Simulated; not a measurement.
# GaAs: a single-point run

Aim: a sound single-point run of GaAs. The structure is shown as the input types it. The cell is built on a prototype (rocksalt) and needn't be the phase found in nature.

Program: an electronic-structure code. Level of theory: density functional or hybrid calculation with the settings of its input, plane waves (as first typed). These are calculated values, not measurements.

7 further runs of the same task are left out: 7 that didn't finish.

## 1. The starting structure

It takes space group Fm-3m (No. 225, cubic). Conventional cell: a = 5.329 Å, b = 5.329 Å, c = 5.329 Å, α = 90.00°, β = 90.00°, γ = 90.00°. Ga (site symmetry m-3m) is surrounded by 6 As at 2.66 Å. As (site symmetry m-3m) is surrounded by 6 Ga at 2.66 Å.

Structure file:

```xyz
2
Lattice="0.0000 2.6645 2.6645 2.6645 0.0000 2.6645 2.6645 2.6645 0.0000" Properties=species:S:1:pos:R:3 pbc="T T T"
Ga    0.0000    0.0000    0.0000
As    2.6645    2.6645    2.6645
```

## 2. The calculation

The input, input.yaml:

```yaml
crystal:
  lattice:
    - [0.0, 2.6645247173, 2.6645247173]
    - [2.6645247173, 0.0, 2.6645247173]
    - [2.6645247173, 2.6645247173, 0.0]
  atoms:
    - { symbol: Ga, position: [0.0, 0.0, 0.0] }
    - { symbol: As, position: [0.5, 0.5, 0.5] }
kpoints:
  mp_grid: { grid: [2, 4, 6] }
hamiltonian:
  xc: hse06
scf:
  occupations: { method: fermi_dirac, width: 0.02 }
  n_extra_bands: 4
output:
  forces: true
  stress: true
  eigenvalues: true
```

The run is started by

```bash
dft run input.yaml --threads 4 --pin off --max-ram 3686MiB --backend cpu --events-out ev --progress --plain --runs-dir out
```

**Question.** How will this run end, and is anything wrong with its input?

This run ends as converged, with warnings (filled band counts differ across k points, stress exchange threshold loose, stress scf threshold loose). Its log warns: «crystal.symmetry: narrowed to the stabiliser of the k-point mesh — unitary ops 48 → 4; excluded 44 operations that carry a point of the 2×4×6 mesh (shift [0, 0 ...»

In the input, kpoints.mp_grid.grid is [2, 4, 6]. The mesh doesn't respect the lattice's symmetry: fewer operations survive, and spurious anisotropy appears.

Run again and compare: set kpoints.mp_grid.grid to [4, 4, 4].

Of two timed runs behind this (inputs of 2 atoms), the shorter took 9.6 s of wall time and the longer 17 s, on 4 threads (processor not recorded). Of these: HSE06 single point, 9.6 s. The program was a development build.
